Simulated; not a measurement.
Ni, A15: geometry optimisation

Level of theory: DFT, revPBE, plane waves (420 eV) with PAW, scalar-relativistic. (PAW data from PBE, frozen cores regenerated.)

k-point mesh 6×6×6, Fermi-Dirac smearing 0.05 eV, starting moments 0.80 ×8 μB. Cell and atoms relax.

Starting structure:

```yaml
crystal:
  lattice:
    - [4.4398105893, 0.0, 0.0]
    - [0.0, 4.4398105893, 0.0]
    - [0.0, 0.0, 4.4398105893]
  atoms:
    - { symbol: Ni, position: [0.0, 0.0, 0.0], spin: 0.8 }
    - { symbol: Ni, position: [0.5, 0.5, 0.5], spin: 0.8 }
    - { symbol: Ni, position: [0.25, 0.0, 0.5], spin: 0.8 }
    - { symbol: Ni, position: [0.75, 0.0, 0.5], spin: 0.8 }
    - { symbol: Ni, position: [0.5, 0.25, 0.0], spin: 0.8 }
    - { symbol: Ni, position: [0.5, 0.75, 0.0], spin: 0.8 }
    - { symbol: Ni, position: [0.0, 0.5, 0.25], spin: 0.8 }
    - { symbol: Ni, position: [0.0, 0.5, 0.75], spin: 0.8 }
hamiltonian:
  xc: revpbe
  pseudopotentials:
    kind: paw
    paw:
      Ni: "pseudopotentials/Ni.paw"
basis:
  ecutwfc: 420
  fft_grid_basis: typed
kpoints:
  mp_grid: { grid: [6, 6, 6], shift: [0, 0, 0] }
magnetization:
  spin_polarized: true
scf:
  occupations: { method: fermi_dirac, width: 0.05 }
relax:
  max_steps: 60
  f_tol: 0.01
  cell: {}
```

Question: The pressure at the start is 7.6 GPa. By how much does the volume change?

Answer: From 10.94 to 11.38 Å³ per atom, 4.0 %. The final cell has a = 4.499 Å.

Question: How much energy does the relaxation gain?

Answer: 10.1 meV per atom.

Path of the relaxation (the plane waves are chosen anew near the end, which can shift the energy a little):

| step | E − E(final) (meV/atom) | V (Å³/atom) | P (GPa) | max force (eV/Å) |
| --- | --- | --- | --- | --- |
| 0 | 10.07 | 10.940 | 7.62 | 0.000 |
| 1 | 2.46 | 11.162 | 3.56 | 0.000 |
| 2 | 0.18 | 11.366 | 0.25 | 0.000 |
| 3 | 0.17 | 11.381 | 0.01 | 0.000 |
| 4 | 0.00 | 11.381 | -0.02 | 0.000 |

Question: Which magnetic state does it end in?

Answer: ferromagnetic, net 0.58 μB per atom; moments 0.63 ×2, 0.62 ×6 μB.

Timing: the revPBE relaxation behind this (8 atoms in its input) took 44 s of wall time on 4 threads of Arm Neoverse V2, with a peak memory of 0.64 GiB. Launch command: `dft run input.yaml --threads 4 --pin off --max-ram 8192MiB --backend cpu --events-out ev --progress --plain --runs-dir out`. The host was shared, and the program was a development build.
